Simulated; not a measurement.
# Band table of LiBr (FeSe-type layer)

```yaml
crystal:
  lattice:
    - [4.48670, 0.00000, 0.00000]
    - [0.00000, 4.48670, 0.00000]
    - [0.00000, 0.00000, 18.42030]
  atoms:
    - { symbol: Li, position: [0.00000, 0.00000, 0.50000] }
    - { symbol: Li, position: [0.50000, 0.50000, 0.50000] }
    - { symbol: Br, position: [0.00000, 0.50000, 0.56570] }
    - { symbol: Br, position: [0.50000, 0.00000, 0.43430] }
```

The layer was relaxed from a prototype, whose stability wasn't tested.

All numbers are PBE results (scalar-relativistic) from the program, with a Γ-centred 9×9×1 k mesh, Fermi–Dirac smearing of 0.03 eV, no spin polarisation. Methods: LAPW: all electrons, basis error target 1 meV/atom.

Path points, in fractions of the reciprocal vectors: Γ (0.000, 0.000, 0.000), X (0.000, 0.500, 0.000), M (0.500, 0.500, 0.000). Levels in eV from the valence-band top; bands 21 to 32, counted from the lowest band of the run. The gap is 5.42 eV.

```
# k(1/Å) point b21 b22 b23 b24 b25 b26 b27 b28 b29 b30 b31 b32
0.000 Γ -12.63 -12.37 -1.17 -1.17 -0.96 -0.22 -0.18 -0.18 5.42 6.01 7.27 7.46
0.100 - -12.63 -12.37 -1.22 -1.16 -0.97 -0.21 -0.19 -0.19 5.49 6.05 7.30 7.50
0.200 - -12.62 -12.38 -1.33 -1.11 -1.00 -0.27 -0.21 -0.13 5.70 6.16 7.41 7.61
0.300 - -12.60 -12.39 -1.45 -1.09 -1.04 -0.33 -0.26 -0.07 6.00 6.33 7.58 7.78
0.400 - -12.57 -12.40 -1.56 -1.22 -0.95 -0.34 -0.32 -0.05 6.37 6.53 7.82 7.93
0.500 - -12.54 -12.42 -1.62 -1.36 -0.85 -0.40 -0.31 -0.07 6.76 6.77 7.92 8.12
0.600 - -12.51 -12.45 -1.64 -1.50 -0.73 -0.50 -0.25 -0.11 6.98 7.10 7.86 8.41
0.700 X -12.48 -12.48 -1.59 -1.59 -0.61 -0.61 -0.18 -0.18 7.16 7.16 8.05 8.05
0.800 - -12.48 -12.48 -1.58 -1.58 -0.65 -0.65 -0.18 -0.18 7.23 7.23 7.91 7.91
0.900 - -12.47 -12.47 -1.55 -1.55 -0.74 -0.74 -0.19 -0.19 7.35 7.35 7.75 7.75
1.000 - -12.47 -12.47 -1.52 -1.52 -0.84 -0.84 -0.23 -0.23 7.22 7.22 8.01 8.01
1.100 - -12.46 -12.46 -1.50 -1.50 -0.89 -0.89 -0.30 -0.30 7.02 7.02 8.46 8.46
1.200 - -12.46 -12.46 -1.51 -1.51 -0.87 -0.87 -0.41 -0.41 6.86 6.86 8.94 8.94
1.300 - -12.45 -12.45 -1.53 -1.53 -0.79 -0.79 -0.54 -0.54 6.77 6.77 9.24 9.24
1.400 M -12.45 -12.45 -1.54 -1.54 -0.68 -0.68 -0.66 -0.66 6.74 6.74 9.25 9.25
1.542 - -12.46 -12.45 -1.52 -1.51 -0.92 -0.66 -0.64 -0.41 6.74 6.86 9.05 9.24
1.683 - -12.49 -12.43 -1.47 -1.42 -1.13 -0.60 -0.59 -0.19 6.74 7.20 8.19 9.07
1.825 - -12.52 -12.42 -1.40 -1.30 -1.26 -0.53 -0.49 -0.04 6.68 7.36 7.74 8.60
1.966 - -12.56 -12.40 -1.32 -1.31 -1.16 -0.45 -0.38 0.00 6.39 6.77 7.85 8.15
2.108 - -12.60 -12.38 -1.29 -1.25 -1.04 -0.34 -0.28 -0.06 5.94 6.34 7.55 7.77
2.249 - -12.63 -12.37 -1.21 -1.19 -0.98 -0.23 -0.21 -0.16 5.56 6.09 7.34 7.54
2.391 Γ -12.63 -12.37 -1.17 -1.17 -0.96 -0.22 -0.18 -0.18 5.42 6.01 7.27 7.46
```

Timing: the run behind this (4 atoms in its input) took 55 s of wall time on 2 threads of Arm Neoverse V1, with a peak memory of 0.43 GiB. Command: `dft run input.yaml --threads 2 --pin off --max-ram 5120MiB --backend cpu --events-out ev --progress --plain --runs-dir out`. The host was shared, and the program was a development build.
